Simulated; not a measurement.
A relaxation computed with an electronic-structure code, from input to last step.

```yaml
crystal:
  lattice:
    - [6.7797701022, -0.0468966955, -0.0573280496]
    - [-0.0468966955, 6.8673923653, -0.1434087134]
    - [-0.0573280496, -0.1434087134, 8.3724154168]
  atoms:
    - { symbol: Mg, position: [0.4421586348, 0.4221454457, 0.0090806856] }
    - { symbol: Mg, position: [0.503523116, 0.9653879257, 0.5433198621] }
    - { symbol: Mg, position: [0.7604334626, 0.7755187402, 0.2638275648] }
    - { symbol: Mg, position: [0.6819000749, 0.3157237583, 0.6823832057] }
    - { symbol: Ca, position: [0.0544019441, 0.0545216539, 0.9788285269] }
    - { symbol: Ca, position: [0.9452180022, 0.5420400935, 0.9403160032] }
    - { symbol: Ca, position: [0.7530676955, 0.2608954081, 0.2875038381] }
    - { symbol: Ca, position: [0.254617184, 0.7539451756, 0.2676924507] }
    - { symbol: Sc, position: [0.549189247, 0.9630824042, 0.9152345509] }
    - { symbol: Sc, position: [0.9916501716, 0.9642201135, 0.5846899926] }
    - { symbol: Sc, position: [0.2549452542, 0.3064125555, 0.4061260797] }
    - { symbol: Sc, position: [0.3081044697, 0.6215210614, 0.6995659815] }
    - { symbol: Cu, position: [0.9631991431, 0.5525525662, 0.5274941199] }
    - { symbol: Cu, position: [0.2831048221, 0.2179020026, 0.7264941686] }
    - { symbol: Cu, position: [0.561234575, 0.5675718216, 0.4643368956] }
    - { symbol: Cu, position: [0.7181120556, 0.7230999345, 0.7076390622] }
  symmetry: { detect: false }
basis:
  ecutwfc: 420
kpoints:
  mp_grid: { grid: [3, 3, 3] }
hamiltonian:
  xc: pbe
scf:
  occupations: { method: gaussian, width: 0.1 }
  lower_state_search: "off"
output:
  forces: true
  stress: true
  eigenvalues: true
relax:
  adjacent_minimum: "off"
  f_tol: 0.04
  max_steps: 25
  cell: { stress_tol: 0.3 }
```

```bash
dft run input.yaml --threads 4 --pin off --max-ram 9216MiB --backend cpu --events-out ev --progress --plain --runs-dir out
```

These are results of DFT PBE, scalar-relativistic, plane waves, PAW, not measurements.

Of 6 frames 5 are shown, positions in Å and forces in eV/Å; the SCF threshold varies from step to step. Steps run on the plane waves of an earlier cell, with a Pulay correction in the pressure. The basis is chosen afresh for the last frame, the zero of the energies, and at times for earlier ones too; energy and pressure can step there, also at an unchanged geometry. Where two frames share a geometry here, they differ by under 2 meV/atom and 0.3 GPa.

```xyz
16
Lattice="6.7798 -0.0469 -0.0573 -0.0469 6.8674 -0.1434 -0.0573 -0.1434 8.3724" Properties=species:S:1:pos:R:3:forces:R:3 pbc="T T T" step=1 free_energy_over_end_meV_per_atom=3.06 pressure_GPa=0.11
Mg    2.9774    2.8770   -0.0099    0.0618    0.0082    0.0120
Mg    3.3373    6.5282    4.3816   -0.0159    0.0096   -0.0502
Mg    5.1041    5.2523    2.0541   -0.0006    0.0136   -0.0768
Mg    4.5692    2.0384    5.6288    0.0062    0.0372    0.0751
Ca    0.3102    0.2315    8.1842   -0.0431   -0.0504    0.0239
Ca    6.3290    3.5432    7.7408   -0.0068    0.0402    0.0562
Ca    5.0769    1.7151    2.3265   -0.0059   -0.0166   -0.0263
Ca    1.6755    5.1273    2.1185    0.0024    0.0286   -0.0182
Sc    3.6257    6.4569    7.4931    0.0112   -0.0033    0.0967
Sc    6.6444    6.4913    4.7001   -0.0334   -0.0355   -0.0012
Sc    1.6908    2.0341    3.3417   -0.0163   -0.0857   -0.0812
Sc    2.0196    4.1535    5.7503    0.0054   -0.0151   -0.0326
Cu    6.4741    3.6738    4.2819    0.0248    0.0202   -0.0083
Cu    1.8675    1.3790    6.0350    0.0189   -0.0007    0.0327
Cu    3.7518    3.8048    3.7741   -0.0391    0.0179   -0.0527
Cu    4.7942    4.8307    5.7798    0.0305    0.0318    0.0509
16
Lattice="6.7379 -0.0374 -0.0727 -0.0370 6.8473 -0.1639 -0.0757 -0.1667 8.4413" Properties=species:S:1:pos:R:3:forces:R:3 pbc="T T T" step=2 free_energy_over_end_meV_per_atom=1.66 pressure_GPa=0.07
Mg    2.9936    2.8887   -0.0296    0.0220    0.0163   -0.0105
Mg    3.3127    6.5055    4.3880    0.0012   -0.0153    0.0332
Mg    5.0586    5.2275    2.0292   -0.0008    0.0138   -0.0449
Mg    4.5374    2.0406    5.6733    0.0101   -0.0241    0.0229
Ca    0.2822    0.2037    8.2448   -0.0092    0.0224   -0.0075
Ca    6.2884    3.5459    7.7886   -0.0061   -0.0362    0.0396
Ca    5.0357    1.6965    2.3306    0.0006    0.0052   -0.0168
Ca    1.6566    5.1132    2.1154    0.0080   -0.0116    0.0317
Sc    3.6008    6.4172    7.5528   -0.0350   -0.0160   -0.0089
Sc    6.5928    6.4652    4.7071    0.0073   -0.0307   -0.0206
Sc    1.6705    1.9827    3.3463    0.0055    0.0532   -0.0237
Sc    2.0057    4.1214    5.7728   -0.0212   -0.0090   -0.0076
Cu    6.4330    3.6601    4.2865    0.0002   -0.0025   -0.0219
Cu    1.8457    1.3588    6.0864   -0.0076    0.0019    0.0087
Cu    3.7193    3.7902    3.7812   -0.0183    0.0041   -0.0409
Cu    4.7612    4.8143    5.8043    0.0432    0.0289    0.0675
16
Lattice="6.7036 -0.0358 -0.0751 -0.0353 6.8255 -0.1752 -0.0779 -0.1783 8.5237" Properties=species:S:1:pos:R:3:forces:R:3 pbc="T T T" step=3 free_energy_over_end_meV_per_atom=0.91 pressure_GPa=0.00
Mg    3.0012    2.8973   -0.0548   -0.0101    0.0135   -0.0107
Mg    3.2972    6.4756    4.4382    0.0035   -0.0018    0.0093
Mg    5.0249    5.2116    2.0251   -0.0056    0.0084   -0.0194
Mg    4.5240    2.0254    5.7336    0.0160   -0.0063   -0.0247
Ca    0.2589    0.1882    8.3088   -0.0041   -0.0012   -0.0169
Ca    6.2581    3.5211    7.8752    0.0220   -0.0086    0.0142
Ca    5.0082    1.6916    2.3449   -0.0051   -0.0053    0.0105
Ca    1.6489    5.1002    2.1400   -0.0026   -0.0017   -0.0015
Sc    3.5593    6.3731    7.6198   -0.0131    0.0024   -0.0225
Sc    6.5626    6.4285    4.7351    0.0067    0.0078   -0.0254
Sc    1.6671    1.9717    3.3726    0.0001    0.0321    0.0185
Sc    1.9895    4.0953    5.8145   -0.0331   -0.0327    0.0243
Cu    6.3997    3.6428    4.3149   -0.0216   -0.0142   -0.0353
Cu    1.8281    1.3478    6.1458   -0.0182   -0.0115   -0.0017
Cu    3.7050    3.7834    3.8154    0.0276    0.0007    0.0044
Cu    4.7476    4.7913    5.8673    0.0376    0.0183    0.0768
16
Lattice="6.6475 -0.0522 -0.0902 -0.0513 6.7964 -0.1661 -0.0947 -0.1644 8.6287" Properties=species:S:1:pos:R:3:forces:R:3 pbc="T T T" step=4 free_energy_over_end_meV_per_atom=0.20 pressure_GPa=-0.08
Mg    2.9727    2.8887   -0.0747    0.0198    0.0039   -0.0190
Mg    3.2533    6.4449    4.5291    0.0174   -0.0261    0.0124
Mg    4.9615    5.1556    2.0066   -0.0043   -0.0004    0.0206
Mg    4.5075    2.0271    5.7937    0.0010   -0.0046   -0.0181
Ca    0.1452    0.1242    8.3107   -0.0231   -0.0243    0.0108
Ca    6.2114    3.4399    8.0303    0.0126   -0.0129    0.0255
Ca    4.9404    1.6532    2.3674    0.0058    0.0284   -0.0104
Ca    1.6448    5.1276    2.1627   -0.0018    0.0031    0.0215
Sc    3.4161    6.3498    7.7151    0.0323    0.0080    0.0012
Sc    6.4877    6.3855    4.7213    0.0085   -0.0013    0.0478
Sc    1.6619    2.0091    3.4452   -0.0193    0.0055   -0.0101
Sc    1.9172    4.0680    5.8945    0.0027    0.0119    0.0057
Cu    6.3078    3.6389    4.2892   -0.0035    0.0000    0.0291
Cu    1.7820    1.3372    6.2213   -0.0200   -0.0200    0.0031
Cu    3.7146    3.8129    3.9273   -0.0237    0.0022   -0.0247
Cu    4.7531    4.7978    6.0475   -0.0042    0.0265   -0.0954
16
Lattice="6.6365 -0.0314 -0.0871 -0.0307 6.7700 -0.1931 -0.0912 -0.1965 8.6507" Properties=species:S:1:pos:R:3:forces:R:3 pbc="T T T" step=6 free_energy_over_end_meV_per_atom=0.00 pressure_GPa=0.09
Mg    2.9959    2.9125   -0.1096   -0.0031   -0.0041    0.0154
Mg    3.2690    6.4096    4.5245    0.0002    0.0117   -0.0023
Mg    4.9835    5.1327    2.0243   -0.0034    0.0078   -0.0330
Mg    4.5039    2.0224    5.7768   -0.0090   -0.0129    0.0113
Ca    0.1640    0.0505    8.3361    0.0067    0.0155    0.0106
Ca    6.2121    3.3801    8.0421    0.0089   -0.0039   -0.0091
Ca    4.9298    1.6517    2.3612   -0.0007   -0.0008   -0.0111
Ca    1.6621    5.1040    2.1543   -0.0052    0.0039   -0.0020
Sc    3.4628    6.3209    7.7077   -0.0185   -0.0080    0.0034
Sc    6.5005    6.3768    4.7287    0.0015    0.0174   -0.0140
Sc    1.6521    1.9919    3.4539   -0.0023   -0.0073   -0.0030
Sc    1.9191    4.0520    5.9023   -0.0030   -0.0032    0.0068
Cu    6.3032    3.6342    4.2856   -0.0036   -0.0087   -0.0017
Cu    1.7710    1.3161    6.2453    0.0139    0.0029    0.0103
Cu    3.6973    3.7953    3.9157    0.0004   -0.0171   -0.0038
Cu    4.7695    4.7705    6.0217    0.0174    0.0070    0.0220
```

It took 69 s on 4 threads of Intel(R) Xeon(R) 6975P-C (Granite Rapids), with other jobs on the host, peak memory 1.5 GiB.

The k mesh is coarse. Spin polarisation was left out, and a magnetic state may lie lower.